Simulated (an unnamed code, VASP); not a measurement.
**Two plane-wave programs on SiS2**

INCAR

```
SYSTEM = SiS2
ALGO     = Normal         ! electronic algorithm
DIPOL    = 0.5 0.5 0.500
EDIFF    = 1E-6           ! SCF threshold, eV
EDIFFG   = -0.01          ! ionic threshold
ENCUT    = 520            ! plane-wave cutoff, eV
GGA      = PE             ! functional
IBRION   = 2              ! ionic algorithm
IDIPOL   = 3            
ISIF     = 2              ! what is computed and relaxed
ISMEAR   = 0              ! smearing method
IVDW     = 12             ! dispersion correction
LASPH    = .True.         ! aspherical terms in the spheres
LCHARG   = .False.        ! write CHGCAR
LDIPOL   = .True.       
LREAL    = .False.        ! projectors in reciprocal space
LWAVE    = .False.        ! write WAVECAR
NELM     = 100            ! most SCF steps
NSW      = 60             ! ionic steps
PREC     = Accurate       ! precision mode
SIGMA    = 0.01           ! smearing width, eV
```

Contents of KPOINTS:

```
k-points
0
Gamma
  12 12 1
  0 0 0
```

The input POSCAR:

```
SiS2
1.0
    3.4415807818      0.0000000000      0.0000000000
   -1.7207903909      2.9804963863      0.0000000000
    0.0000000000      0.0000000000     32.0000000000
Si S
1 2
Direct
    0.0000000000      0.0000000000      0.5000000000
    0.3333333333      0.6666666667      0.5454562487
    0.3333333333      0.6666666667      0.4545437513
```

Input for the unnamed code:

```yaml
crystal:
  lattice:
    - [3.4415807818, 0.0, 0.0]
    - [-1.7207903909, 2.9804963863, 0.0]
    - [0.0, 0.0, 32.0]
  atoms:
    - { symbol: Si, position: [0.0, 0.0, 0.5] }
    - { symbol: S, position: [0.3333333333, 0.6666666667, 0.5454562487] }
    - { symbol: S, position: [0.3333333333, 0.6666666667, 0.4545437513] }
  periodic: [true, true, false]
basis:
  ecutwfc: 420
kpoints:
  mp_grid: { grid: [12, 12, 1] }
  band_path:
    path:
      - [0, 0, 0]
      - [0.5, 0, 0]
      - [0.333333333333, 0.333333333333, 0]
      - [0, 0, 0]
    npoints: 8
hamiltonian:
  xc: pbe
  dispersion: d3bj
scf:
  occupations: { method: gaussian, width: 0.01 }
output:
  forces: true
  stress: true
  eigenvalues: true
relax:
  adjacent_minimum: "off"
  f_tol: 0.01
  max_steps: 40
```

Change from the starting cell: biaxial strain +0.070, atoms relaxed.

Alike in both runs: task relaxation of the atoms; functional PBE; dispersion D3(BJ); k mesh 12 × 12 × 1; occupations gaussian, width 0.01 eV; no spin polarisation.

|  | VASP | unnamed code |
| --- | --- | --- |
| version | VASP 6.6.1 | unnamed code |
| potentials or method | VASP PAW PBE potentials, release 64 (Si, S) | scalar-relativistic, plane waves, PAW |
| plane-wave cutoff (eV) | 520 | 420 |
| valence electrons in the cell | 16 | 16 |

```csv
,VASP,unnamed code,unnamed code less VASP
"gap on the k mesh at the Fermi level, each at its own relaxed structure (eV)",0.31,0.31,0.000
```

The unnamed code warned: «stress_scf_threshold_loose».
